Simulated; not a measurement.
A crystal relaxed with r2SCAN has space group R3m:H (No. 160) and a = 3.696 Å, c = 36.708 Å.

| atom | site | x | y | z |
| --- | --- | --- | --- | --- |
| B | 3a | 0.0000 | 0.0000 | 0.0036 |
| B | 3a | 0.6667 | 0.3333 | 0.0778 |
| Xx | 3a | 0.3333 | 0.6667 | 0.1619 |
| Xx | 3a | 0.0000 | 0.0000 | 0.2542 |
| As | 3a | 0.6667 | 0.3333 | 0.0214 |
| As | 3a | 0.3333 | 0.6667 | 0.0954 |
| As | 3a | 0.0000 | 0.0000 | 0.1885 |
| As | 3a | 0.6667 | 0.3333 | 0.2806 |

The r2SCAN gap is indirect, 0.43 eV (Γ to T), below the direct gap of 0.44 eV at Γ. Least and direct gap differ so little that the kind isn't settled. With HSE06 the valence top lies at Γ and the conduction bottom at T, 0.95 eV higher; the smallest vertical gap, at Γ, is 0.96 eV. Least and direct gap differ so little that the kind isn't settled. Meshes: r2SCAN 8×8×8, HSE06 4×4×4.

Problem. Which element is Xx?
A. In
B. Al
C. Tl
D. Ga

Solution. D. Xx is Ga: an ordered 8-atom cell of GaBAs2 on the zincblende lattice (R3m). Around B lie 4 As at 2.07–2.23 Å; around Ga lie 4 As at 2.35–2.44 Å; around Ga lie 4 As at 2.34–2.41 Å; around As lie 4 B at 2.07–2.23 Å; around As lie 3 B at 2.23 Å and 1 Ga at 2.44 Å; around As lie 4 Ga at 2.35–2.41 Å; around As lie 1 B at 2.07 Å and 3 Ga at 2.34 Å.

These are computed values for a spin-unpolarised cell that may be hypothetical; none is a measurement.

Spin-orbit coupling is left out.

Run times: 6 timed runs behind this (inputs of 8 atoms) took 32 s to 7.3 min of wall time each (median 2.7 min), on 4 threads of AMD EPYC (Zen 3). Of these: r2SCAN single point, 45 s; r2SCAN relaxation, 2.6 min; HSE06 single point, 7.3 min. Each time covers all that its run computed. The hosts were shared, so the times are rough. The program was a development build.
